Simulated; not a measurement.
All numbers below come from an electronic-structure code, DFT PBE, scalar-relativistic, plane waves, PAW. Settings: cutoff 420 eV, Γ-centred meshes spaced at most about 0.3 Å⁻¹, and about 0.25 Å⁻¹ or finer for metals (2π included), Gaussian smearing. No spin polarisation.

Each guess is relaxed in cell and atoms at zero pressure, on a coarse mesh first where it starts far from rest and then on a converged one. The steps can't lower the symmetry of the start, but it can rise. Energies are static (0 K, no zero-point motion).

Two unrelaxed guesses for SiTe₅:

A.

```
CELL_PARAMETERS angstrom
3.81194 0.00000 0.00000
-1.90597 3.30124 0.00000
0.00000 0.00000 19.05952
ATOMIC_POSITIONS crystal
Si 0.66667 0.33333 0.00000
Te 0.00000 0.00000 0.84119
Te 0.66667 0.33333 0.66848
Te 0.00000 0.00000 0.50000
Te 0.66667 0.33333 0.33152
Te 0.00000 0.00000 0.15881
```

B.

```
CELL_PARAMETERS angstrom
6.60682 0.00000 0.00000
-3.30341 5.72167 0.00000
0.00000 0.00000 6.07172
ATOMIC_POSITIONS crystal
Si 0.00000 0.00000 0.50000
Te 0.66667 0.33333 0.50000
Te 0.31656 0.00000 0.00000
Te 0.68344 0.68344 0.00000
Te 0.00000 0.31656 0.00000
Te 0.33333 0.66667 0.50000
```

Question: Which guess leads to the lower structure, and by how much?

Answer: A ends lower, by 36 meV/atom. A: P-6m2 at 40.0 Å³/atom → P-6m2 at 28.6 Å³/atom; B: P-62m at 38.3 Å³/atom → P-62m at 29.4 Å³/atom. Counting Te atoms around Si (those within 1.25 times the shortest such distance or 1.15 times the sum of covalent radii, 1.27 where that leaves under three), the end of A and the end of B both have Si 6. End of A. Conventional cell: a = 3.921 Å, c = 12.908 Å. Around Si lie 6 Te at 2.88 Å; around Te on a site of symmetry 3m lie 3 Si at 2.88 Å and 3 Te at 3.35 Å; around Te on a second site of symmetry 3m lie 3 Te at 3.16 Å and 3 Te at 3.35 Å; 1 more site not described. End of B. Conventional cell: a = 7.107 Å, c = 4.029 Å. Around Si lie 6 Te at 2.88 Å; Te on a site of symmetry -6 has 6 Te at 3.24 Å; Te on a site of symmetry m2m has 2 Si at 2.88 Å, 4 Te at 3.24 Å and 2 Te at 3.56 Å.

Ends held by symmetry can be saddle points. Even the lowest of the cells shown lies +0.24 eV/atom against the elements. Spin–orbit coupling, which can matter for Te, is left out. Some candidate types were left out of the draw beforehand, so a known form may be missing.
